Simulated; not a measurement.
# The perfect armchair graphene nanoribbon (N = 13, H edges), part 2 of 3

What gap, if any, does the armchair graphene nanoribbon (N = 13, H edges) have, and how does it change under strain?

DFT PBE, plane waves, PAW; relaxation of a wire's period (the session's first sound run).

So far. Step 2 (Relaxation of atoms and period): The cell's length comes to 4.287 Å with spin left out.

## (3) The wire at its relaxed period

This step: DFT PBE, plane waves, PAW; bands of a perfect wire.

At the relaxed period the bands are computed along the axis; those that cross an energy going forward count the channels that a perfect wire would open there.

Input file input.yaml:

```yaml
crystal:
  lattice:
    - [23.61, 0.0, 0.0]
    - [0.0, 7.0, 0.0]
    - [0.0, 0.0, 4.2868027451]
  atoms:
    - { symbol: C, position: [0.18785252, 0.5, 0.006900217] }
    - { symbol: C, position: [0.291013832, 0.5, 0.99984359] }
    - { symbol: C, position: [0.395627872, 0.5, 0.999813459] }
    - { symbol: C, position: [0.5, 0.5, 0.000525214] }
    - { symbol: C, position: [0.604372128, 0.5, 0.999813459] }
    - { symbol: C, position: [0.708986168, 0.5, 0.99984359] }
    - { symbol: C, position: [0.81214748, 0.5, 0.006900217] }
    - { symbol: C, position: [0.18785252, 0.5, 0.326433116] }
    - { symbol: C, position: [0.291013832, 0.5, 0.333489743] }
    - { symbol: C, position: [0.395627872, 0.5, 0.333519875] }
    - { symbol: C, position: [0.5, 0.5, 0.332808119] }
    - { symbol: C, position: [0.604372128, 0.5, 0.333519875] }
    - { symbol: C, position: [0.708986168, 0.5, 0.333489743] }
    - { symbol: C, position: [0.81214748, 0.5, 0.326433116] }
    - { symbol: H, position: [0.147279046, 0.5, 0.446484704] }
    - { symbol: H, position: [0.852720954, 0.5, 0.446484704] }
    - { symbol: C, position: [0.238904837, 0.5, 0.498982934] }
    - { symbol: C, position: [0.343441546, 0.5, 0.500774653] }
    - { symbol: C, position: [0.447738706, 0.5, 0.499984888] }
    - { symbol: C, position: [0.552261294, 0.5, 0.499984888] }
    - { symbol: C, position: [0.656558454, 0.5, 0.500774653] }
    - { symbol: C, position: [0.761095163, 0.5, 0.498982934] }
    - { symbol: C, position: [0.238904837, 0.5, 0.834350399] }
    - { symbol: C, position: [0.343441546, 0.5, 0.83255868] }
    - { symbol: C, position: [0.447738706, 0.5, 0.833348445] }
    - { symbol: C, position: [0.552261294, 0.5, 0.833348445] }
    - { symbol: C, position: [0.656558454, 0.5, 0.83255868] }
    - { symbol: C, position: [0.761095163, 0.5, 0.834350399] }
    - { symbol: H, position: [0.147279046, 0.5, 0.88684863] }
    - { symbol: H, position: [0.852720954, 0.5, 0.88684863] }
kpoints:
  mp_grid: { grid: [1, 1, 19] }
  band_path: { path: ["Γ", Z], npoints: 90 }
scf:
  occupations: { method: fermi_dirac, width: 0.05 }
hamiltonian:
  xc: pbe
output:
  dos: { e_range: [-5, 4] }
  write_potential: true
  write_density: true
  volumetric_format: npy
```

Launch:

```console
$ dft run input.yaml --threads 4 --pin off --max-ram 16384MiB --backend cpu --events-out ev --progress --plain --runs-dir out
```

Numbers of over 12 decimals in the logs are rounded to 6 here.

What it wrote:

```text
[...]
Crystal: 30 atoms, lattice volume = 708.480 Å³
Basis set: ecut = 420 eV, 13883 PW (Γ)
Bands: 84, of which v1, the nominal top of the filled ones, is band 54 counted from 1 (53 counted from 0)
Symmetry: 8 space group operations
[...]
k-points: 10 of 19
[...]
SCF iter   1: F=—  HF=-6587.727555 eV  |F-HF|=—  |Δ(HF+E_count)|=         —  Δρ=2.60e-3  dr2=1.49e-1  ethr=1.77e-3  ⟨swp⟩=10.2  Hψ=4934  notcnv=0  defer=154
[...]
SCF iter   8: F=-6587.697049 eV  HF=-6587.697049 eV  |F-HF|=3.91e-7  |Δ(HF+E_count)|=   2.55e-7  Δρ=4.34e-6  dr2=8.96e-8  ethr=9.26e-11  ⟨swp⟩=23.0  Hψ=6530  notcnv=0
SCF 1 converged in 8 iterations: F = -6587.697049 eV  dr2 = 8.96e-8
[...]
NSCF: frozen V_eff on 91 k-points
WARN: The output density's exchange-correlation potential varies sharply where the density is thin. Do not read a vacuum level from v_tot or v_xc, or from such a field of the output density. On a cell that repeats whose density bears no net charge and no dipole along the vacuum's axis use v_es (v_loc + v_h of the components); under efield.dipole_correction with no amplitude use v_es + v_field, which holds any externa [...]
SCF converged after 8 iterations
Free energy (F): -6587.697049 eV
[...]
Internal energy: -6587.697027 eV  (E = F + TS)
E sigma→0 (E₀):  -6587.697038 eV
Entropy (-TS):   -0.000022 eV (-0.001 meV/atom)
Fermi energy:    -0.282410 eV
[...]
--- Band table (eV; the first three rows and the last of 10) ---
  k-point 0: bands = [... 50 lower, -1.8562, -1.6228, -0.8605, -0.7152, 0.1535, 0.2691, 0.9072, 1.2459, ... 26 higher]
  k-point 1: bands = [... 50 lower, -1.8678, -1.7505, -1.0512, -0.8521, 0.2799, 0.4605, 1.0460, 1.3164, ... 26 higher]
  k-point 2: bands = [... 50 lower, -2.0701, -1.9050, -1.4423, -1.1465, 0.5438, 0.8541, 1.2971, 1.3988, ... 26 higher]
  k-point 9: bands = [... 50 lower, -3.5964, -3.1531, -2.8958, -2.6778, 1.4953, 1.8146, 2.0821, 2.8031, ... 26 higher]
```

Wall time 76 s (4 threads of Arm Neoverse V1, shared host); peak memory 3.1 GiB; 5 min of CPU time.

This step gave:

| Item | Value |
| --- | --- |
| band gap | 0.8687 eV |

Electronic bands along the path, in eV, zero at the Fermi level; v1 is the highest filled band, c1 the lowest empty one:

| point | v4 | v3 | v2 | v1 | c1 | c2 | c3 | c4 |
| --- | --- | --- | --- | --- | --- | --- | --- | --- |
| Γ | -1.57 | -1.34 | -0.58 | -0.43 | 0.44 | 0.55 | 1.19 | 1.53 |
| halfway | -2.60 | -2.40 | -1.86 | -1.85 | 1.57 | 1.67 | 2.33 | 2.39 |
| Z | -3.40 | -2.82 | -2.67 | -2.39 | 1.77 | 2.16 | 2.29 | 3.21 |

The gap is 0.869 eV, with spin left out.

The path shows a direct gap of 0.87 eV (valence top at Γ, conduction bottom at Γ).

## (4) At a strained period, period over the relaxed period 0.96, k-mesh 1×1×15

This step: DFT PBE, plane waves, PAW; relaxation at a fixed period.

The period is set to 0.96 times the relaxed one and the atoms relax within it: strain changes bond lengths and angles, which shifts the bands against each other. Against the first PBE run of this kind, the mesh along the wire has 15 points against 19.

The cell differs from the one that the last finished run ended in (c 4.287 → 4.115 Å).

Changes to input.yaml since step 3:

```diff
@@ -4,3 +4,3 @@
     - [0.0, 7.0, 0.0]
-    - [0.0, 0.0, 4.2868027451]
+    - [0.0, 0.0, 4.1153306353]
   atoms:
@@ -37,3 +37,3 @@
 kpoints:
-  mp_grid: { grid: [1, 1, 19] }
+  mp_grid: { grid: [1, 1, 15] }
   band_path: { path: ["Γ", Z], npoints: 90 }
@@ -43,6 +43,6 @@
   xc: pbe
+relax:
+  max_steps: 40
+  f_tol: 0.02
 output:
-  dos: { e_range: [-5, 4] }
-  write_potential: true
-  write_density: true
-  volumetric_format: npy
+  stress: true
```

What it wrote:

```text
Warning: output.stress: scf.convergence.dr2_threshold = 1e-7 eV (the SCF's general default) is looser than the 3e-9 eV advised for a printed stress (1e-10 eV for each atom of the cell: 30). What an SCF threshold leaves in a stress goes as its square root, and in the free energy as the threshold itself, and one threshold admits the most on a small cell: [figures from the program's tests cut] Every solve of this run an [...]
[...]
Crystal: 30 atoms, lattice volume = 680.141 Å³
Basis set: ecut = 420 eV, 13313 PW (Γ), exchange–correlation on 320×96×60 points (8 copies of the dense FFT grid, shifted against one another)
Bands: 84, of which v1, the nominal top of the filled ones, is band 54 counted from 1 (53 counted from 0)
Symmetry: 8 space group operations
[...]
k-points: 8 of 15
[...]
SCF iter   1: F=—  HF=-6586.348197 eV  |F-HF|=—  |Δ(HF+E_count)|=         —  Δρ=2.45e-3  dr2=1.20e-1  ethr=1.77e-3  ⟨swp⟩=10.4  Hψ=4049  notcnv=0  defer=128
[...]
SCF iter   7: F=-6586.327748 eV  HF=-6586.327747 eV  |F-HF|=3.46e-7  |Δ(HF+E_count)|=   1.48e-5  Δρ=1.36e-5  dr2=1.17e-6  ethr=9.26e-9  ⟨swp⟩=4.0  Hψ=1918  notcnv=0
SCF 1 converged in 7 iterations: F = -6586.327748 eV  dr2 = 1.17e-6
[...]
relax step   1: F+E_penalty+E_count = -6586.32774772 eV  Δ(F+E_penalty+E_count) = +0.000e0 eV  max|allowed force component| = 1.758e0 eV/Å  Δτ_max = 0.0000 Å  (7 SCF iters, dr2 threshold 1.00e-5 eV, accepted)
[...]
SCF iter   6: F=-6586.489143 eV  HF=-6586.489146 eV  |F-HF|=3.09e-6  |Δ(HF+E_count)|=   2.25e-5  Δρ=2.64e-5  dr2=6.12e-6  ethr=9.26e-8  ⟨swp⟩=2.9  Hψ=2054  notcnv=0
SCF 2 converged in 6 iterations: F = -6586.489143 eV  dr2 = 6.12e-6
[...]
relax step   2: F+E_penalty+E_count = -6586.48914304 eV  Δ(F+E_penalty+E_count) = -1.614e-1 eV  max|allowed force component| = 4.423e-1 eV/Å  Δτ_max = 0.0540 Å  (6 SCF iters, dr2 threshold 1.00e-4 eV, accepted)
SCF iter   1: F=—  HF=-6586.519350 eV  |F-HF|=—  |Δ(HF+E_count)|=         —  Δρ=2.87e-3  dr2=2.66e-2  ethr=2.78e-4  ⟨swp⟩=4.2  Hψ=1645  notcnv=0  defer=181
[...]
SCF iter   6: F=-6586.512513 eV  HF=-6586.512519 eV  |F-HF|=6.23e-6  |Δ(HF+E_count)|=   1.69e-5  Δρ=1.50e-5  dr2=6.86e-6  ethr=1.13e-8  ⟨swp⟩=3.4  Hψ=2121  notcnv=0
SCF 3 converged in 6 iterations: F = -6586.512513 eV  dr2 = 6.86e-6
[...]
relax step   3: F+E_penalty+E_count = -6586.51251295 eV  Δ(F+E_penalty+E_count) = -2.337e-2 eV  max|allowed force component| = 7.135e-2 eV/Å  Δτ_max = 0.0219 Å  (6 SCF iters, dr2 threshold 1.22e-5 eV, accepted)
SCF iter   1: F=—  HF=-6586.512609 eV  |F-HF|=—  |Δ(HF+E_count)|=         —  Δρ=2.76e-4  dr2=2.75e-4  ethr=2.17e-6  ⟨swp⟩=2.5  Hψ=1296  notcnv=0  defer=177
[...]
SCF iter   6: F=-6586.512861 eV  HF=-6586.512861 eV  |F-HF|=7.46e-9  |Δ(HF+E_count)|=   1.82e-8  Δρ=1.43e-6  dr2=1.41e-8  ethr=9.26e-11  ⟨swp⟩=4.0  Hψ=1913  notcnv=0
SCF 4 converged in 6 iterations: F = -6586.512861 eV  dr2 = 1.41e-8
relax step   4: F+E_penalty+E_count = -6586.51286110 eV  Δ(F+E_penalty+E_count) = -3.482e-4 eV  max|allowed force component| = 9.206e-3 eV/Å  Δτ_max = 0.0025 Å  (6 SCF iters, accepted)
[...]
the band table was solved once a step of the walk had ended and its energy, with any forces and stress, was formed, with the checks that follow a solve (5033 applications of the Hamiltonian). They found nothing against the state; the energy, forces and stress were not computed again (output.eigenvalues in the input reference)
[...]
SCF converged after 6 iterations
Free energy (F): -6586.512861 eV
[...]
Internal energy: -6586.512789 eV  (E = F + TS)
E sigma→0 (E₀):  -6586.512825 eV
Entropy (-TS):   -0.000072 eV (-0.002 meV/atom)
Fermi energy:    0.007683 eV
[...]
--- Forces (eV/Å), atoms counted from 1 ---
  atom   1  C     -0.00751834    -0.00000000     0.00518170
  atom   2  C     -0.00115680     0.00000000    -0.00108897
  atom   3  C      0.00014039     0.00000000    -0.00079445
  atom   4  C      0.00000000    -0.00000000    -0.00066233
  atom   5  C     -0.00014039    -0.00000000    -0.00079445
  atom   6  C      0.00115680     0.00000000    -0.00108897
  atom   7  C      0.00751834    -0.00000000     0.00518170
  atom   8  C     -0.00751834     0.00000000    -0.00518170
  atom   9  C     -0.00115680    -0.00000000     0.00108897
  atom  10  C      0.00014039     0.00000000     0.00079445
  atom  11  C     -0.00000000     0.00000000     0.00066233
  atom  12  C     -0.00014039     0.00000000     0.00079445
  atom  13  C      0.00115680    -0.00000000     0.00108897
  atom  14  C      0.00751834     0.00000000    -0.00518170
  atom  15  H      0.00920583     0.00000000    -0.00519726
  atom  16  H     -0.00920583     0.00000000    -0.00519726
  atom  17  C     -0.00222664    -0.00000000    -0.00735541
  atom  18  C      0.00151519    -0.00000000    -0.00446402
  atom  19  C     -0.00063448    -0.00000000    -0.00222702
  atom  20  C      0.00063448     0.00000000    -0.00222702
  atom  21  C     -0.00151519    -0.00000000    -0.00446402
  atom  22  C      0.00222664    -0.00000000    -0.00735541
  atom  23  C     -0.00222664     0.00000000     0.00735541
  atom  24  C      0.00151519     0.00000000     0.00446402
  atom  25  C     -0.00063448    -0.00000000     0.00222702
  atom  26  C      0.00063448     0.00000000     0.00222702
  atom  27  C     -0.00151519     0.00000000     0.00446402
  atom  28  C      0.00222664     0.00000000     0.00735541
  atom  29  H      0.00920583    -0.00000000     0.00519726
  atom  30  H     -0.00920583    -0.00000000     0.00519726
  max |Σ_I F_I| component: 1.73e-18 eV/Å
--- Stress (GPa, compression-positive) ---
       -0.006969      -0.000000      -0.000000
       -0.000000       0.125579       0.000000
       -0.000000       0.000000      13.807155
  P = ⅓ Tr σ = 4.6419 GPa (46.419 kbar)
--- Band table (eV; the first three rows and the last of 8) ---
  k-point 0: bands = [... 50 lower, -1.6661, -1.1169, -0.6995, -0.3594, 0.3750, 0.6470, 1.1240, 1.5558, ... 26 higher]
  k-point 1: bands = [... 50 lower, -1.8746, -1.3617, -0.8475, -0.7453, 0.7518, 0.7667, 1.3801, 1.7732, ... 26 higher]
  k-point 2: bands = [... 50 lower, -1.9465, -1.9018, -1.3550, -1.1968, 1.0387, 1.3378, 1.6985, 1.9537, ... 26 higher]
  k-point 7: bands = [... 50 lower, -3.4934, -3.1433, -2.8418, -2.6642, 1.6964, 1.9884, 2.3008, 2.9678, ... 26 higher]
--- Relaxed structure (4 steps of the walk, 4 accepted, 0 SCFs on fresh bases) ---
  F+E_penalty+E_count = -6586.51286110 eV   max|allowed force component| = 9.206e-3 eV/Å
  atoms:
    - { symbol: C, position: [0.185000, 0.500000, 0.00296167] }
    - { symbol: C, position: [0.289378, 0.500000, 0.998169] }
    - { symbol: C, position: [0.394830, 0.500000, 0.998269] }
    - { symbol: C, position: [0.5, 0.500000, -0.00114024] }
    - { symbol: C, position: [0.605170, 0.500000, 0.998269] }
    - { symbol: C, position: [0.710622, 0.500000, 0.998169] }
    - { symbol: C, position: [0.815000, 0.500000, 0.00296167] }
    - { symbol: C, position: [0.185000, 0.500000, 0.330372] }
    - { symbol: C, position: [0.289378, 0.500000, 0.335164] }
    - { symbol: C, position: [0.394830, 0.500000, 0.335064] }
    - { symbol: C, position: [0.5, 0.500000, 0.334474] }
    - { symbol: C, position: [0.605170, 0.500000, 0.335064] }
    - { symbol: C, position: [0.710622, 0.500000, 0.335164] }
    - { symbol: C, position: [0.815000, 0.500000, 0.330372] }
    - { symbol: H, position: [0.144899, 0.500000, 0.458234] }
    - { symbol: H, position: [0.855101, 0.500000, 0.458234] }
    - { symbol: C, position: [0.236924, 0.500000, 0.497239] }
    - { symbol: C, position: [0.342203, 0.500000, 0.499087] }
    - { symbol: C, position: [0.447322, 0.500000, 0.498354] }
    - { symbol: C, position: [0.552678, 0.500000, 0.498354] }
    - { symbol: C, position: [0.657797, 0.500000, 0.499087] }
    - { symbol: C, position: [0.763076, 0.500000, 0.497239] }
    - { symbol: C, position: [0.236924, 0.500000, 0.836094] }
    - { symbol: C, position: [0.342203, 0.500000, 0.834246] }
    - { symbol: C, position: [0.447322, 0.500000, 0.834979] }
    - { symbol: C, position: [0.552678, 0.500000, 0.834979] }
    - { symbol: C, position: [0.657797, 0.500000, 0.834246] }
    - { symbol: C, position: [0.763076, 0.500000, 0.836094] }
    - { symbol: H, position: [0.144899, 0.500000, 0.875100] }
    - { symbol: H, position: [0.855101, 0.500000, 0.875100] }
```

It took 86 s on 4 threads; peak memory 3 GiB; 5.6 min of CPU time.

Relaxation path:

```csv
step,energy less that of the first step (eV),largest force component (eV/Å)
1,0.0000,1.7579
2,-0.1614,0.4423
3,-0.1848,0.0713
4,-0.1851,0.0092
```

Forces are held to the 8 operations that the run works with; a distortion that breaks them can't arise in this run.

The atoms that moved most (Å):

| atom | dx | dy | dz | length |
| --- | --- | --- | --- | --- |
| H29 | -0.056 | 0.000 | -0.048 | 0.074 |
| H30 | 0.056 | 0.000 | -0.048 | 0.074 |
| H15 | -0.056 | 0.000 | 0.048 | 0.074 |
| H16 | 0.056 | 0.000 | 0.048 | 0.074 |
| C14 | 0.067 | 0.000 | 0.016 | 0.069 |
| C8 | -0.067 | 0.000 | 0.016 | 0.069 |
| C7 | 0.067 | 0.000 | -0.016 | 0.069 |
| C1 | -0.067 | 0.000 | -0.016 | 0.069 |

Final coordinates:

```xyz
30
Lattice="23.6100 0.0000 0.0000 0.0000 7.0000 0.0000 0.0000 0.0000 4.1153" Properties=species:S:1:pos:R:3
C     4.3679    3.5000    0.0122
C     6.8322    3.5000    4.1078
C     9.3219    3.5000    4.1082
C    11.8050    3.5000   -0.0047
C    14.2881    3.5000    4.1082
C    16.7778    3.5000    4.1078
C    19.2421    3.5000    0.0122
C     4.3679    3.5000    1.3596
C     6.8322    3.5000    1.3793
C     9.3219    3.5000    1.3789
C    11.8050    3.5000    1.3765
C    14.2881    3.5000    1.3789
C    16.7778    3.5000    1.3793
C    19.2421    3.5000    1.3596
H     3.4211    3.5000    1.8858
H    20.1889    3.5000    1.8858
C     5.5938    3.5000    2.0463
C     8.0794    3.5000    2.0539
C    10.5613    3.5000    2.0509
C    13.0487    3.5000    2.0509
C    15.5306    3.5000    2.0539
C    18.0162    3.5000    2.0463
C     5.5938    3.5000    3.4408
C     8.0794    3.5000    3.4332
C    10.5613    3.5000    3.4362
C    13.0487    3.5000    3.4362
C    15.5306    3.5000    3.4332
C    18.0162    3.5000    3.4408
H     3.4211    3.5000    3.6013
H    20.1889    3.5000    3.6013
```

Numbers from this step:

* band gap: 0.7344 eV

The electronic bands at the labelled points (eV, zero at the Fermi level; v1 is the highest filled band, c1 the lowest empty one):

```
  point     v4     v3     v2     v1    c1    c2    c3    c4
      Γ  -1.67  -1.12  -0.71  -0.37  0.37  0.64  1.12  1.55
halfway  -2.90  -2.46  -2.12  -1.99  1.58  1.63  2.36  2.36
      Z  -3.66  -3.06  -2.94  -2.67  1.67  2.10  2.16  3.17
```

The gap is 0.734 eV, against 0.869 eV under PBE at the relaxed period.

## (5) Strain along the wire, period over the relaxed period 0.98, k-mesh 1×1×15

The period is set to 0.98 times the relaxed one and the atoms relax within it: strain changes bond lengths and angles, which shifts the bands against each other. Against the first PBE run of this kind, the mesh along the wire has 15 points against 19.

The cell differs from the one that the last finished run ended in (c 4.115 → 4.201 Å).

Changes to input.yaml since step 4:

```diff
@@ -4,3 +4,3 @@
     - [0.0, 7.0, 0.0]
-    - [0.0, 0.0, 4.1153306353]
+    - [0.0, 0.0, 4.2010666902]
   atoms:
```

What it wrote:

```text
[...]
Crystal: 30 atoms, lattice volume = 694.310 Å³
Basis set: ecut = 420 eV, 13539 PW (Γ), exchange–correlation on 320×96×60 points (8 copies of the dense FFT grid, shifted against one another)
Bands: 84, of which v1, the nominal top of the filled ones, is band 54 counted from 1 (53 counted from 0)
Symmetry: 8 space group operations
[...]
- { symbol: H, position: [0.146183, 0.5, 0.452663] }
    - { symbol: H, position: [0.853817, 0.5, 0.452663] }
[...]
- { symbol: C, position: [0.447539, 0.5, 0.834062] }
    - { symbol: C, position: [0.552461, 0.5, 0.834062] }
    - { symbol: C, position: [0.657140, 0.5, 0.833278] }
    - { symbol: C, position: [0.762019, 0.5, 0.835133] }
    - { symbol: H, position: [0.146183, 0.5, 0.880670] }
    - { symbol: H, position: [0.853817, 0.5, 0.880670] }
[key lines of the parts left out:]
SCF converged after 5 iterations
Free energy (F): -6587.409988 eV
Fermi energy:    -0.149700 eV
P = ⅓ Tr σ = 2.2349 GPa (22.349 kbar)
```

The job ended after 88 s (4 threads; peak memory 3.1 GiB).

The steps of the relaxation:

```csv
step,energy less that of the first step (eV),largest force component (eV/Å)
1,0.0000,0.7709
2,-0.0357,0.2035
3,-0.0405,0.0325
4,-0.0405,0.0040
```

The run keeps the 8 symmetry operations that it works with, so distortions that break them were not tested.

The atoms that moved most (Å):

| atom | dx | dy | dz | length |
| --- | --- | --- | --- | --- |
| H30 | 0.026 | 0.000 | -0.026 | 0.037 |
| H29 | -0.026 | 0.000 | -0.026 | 0.037 |
| H16 | 0.026 | 0.000 | 0.026 | 0.037 |
| H15 | -0.026 | 0.000 | 0.026 | 0.037 |
| C8 | -0.032 | 0.000 | 0.008 | 0.033 |
| C14 | 0.032 | 0.000 | 0.008 | 0.033 |
| C1 | -0.032 | 0.000 | -0.008 | 0.033 |
| C7 | 0.032 | 0.000 | -0.008 | 0.033 |

The relaxed structure:

```xyz
30
Lattice="23.6100 0.0000 0.0000 0.0000 7.0000 0.0000 0.0000 0.0000 4.2011" Properties=species:S:1:pos:R:3
C     4.4030    3.5000    0.0208
C     6.8526    3.5000    4.1974
C     9.3320    3.5000    4.1975
C    11.8050    3.5000   -0.0007
C    14.2780    3.5000    4.1975
C    16.7574    3.5000    4.1974
C    19.2070    3.5000    0.0208
C     4.4030    3.5000    1.3795
C     6.8526    3.5000    1.4040
C     9.3320    3.5000    1.4039
C    11.8050    3.5000    1.4011
C    14.2780    3.5000    1.4039
C    16.7574    3.5000    1.4040
C    19.2070    3.5000    1.3795
H     3.4514    3.5000    1.9017
H    20.1586    3.5000    1.9017
C     5.6187    3.5000    2.0930
C     8.0949    3.5000    2.1008
C    10.5664    3.5000    2.0975
C    13.0436    3.5000    2.0975
C    15.5151    3.5000    2.1008
C    17.9913    3.5000    2.0930
C     5.6187    3.5000    3.5085
C     8.0949    3.5000    3.5007
C    10.5664    3.5000    3.5039
C    13.0436    3.5000    3.5039
C    15.5151    3.5000    3.5007
C    17.9913    3.5000    3.5085
H     3.4514    3.5000    3.6998
H    20.1586    3.5000    3.6998
```

Electronic bands along the path, in eV, zero at the Fermi level; v1 is the highest filled band, c1 the lowest empty one:

```
  point     v4     v3     v2     v1    c1    c2    c3    c4
      Γ  -1.73  -1.23  -0.56  -0.47  0.47  0.54  1.16  1.54
halfway  -2.74  -2.42  -1.98  -1.91  1.59  1.66  2.36  2.39
      Z  -3.52  -2.93  -2.79  -2.52  1.74  2.15  2.24  3.20
```

The gap is 0.938 eV, against 0.869 eV under PBE at the relaxed period.

(Continued in part 3 of 3.)

[Logs are printed without paths, hosts, clocks, repeated set-up lines and the standing remarks that a program may print on its own settings, such as how far it seeks lower states.]

[Hosts, paths, dates, database ids (printed as entryN), source tags and the programs' standing remarks are cut or masked in the printed files.]
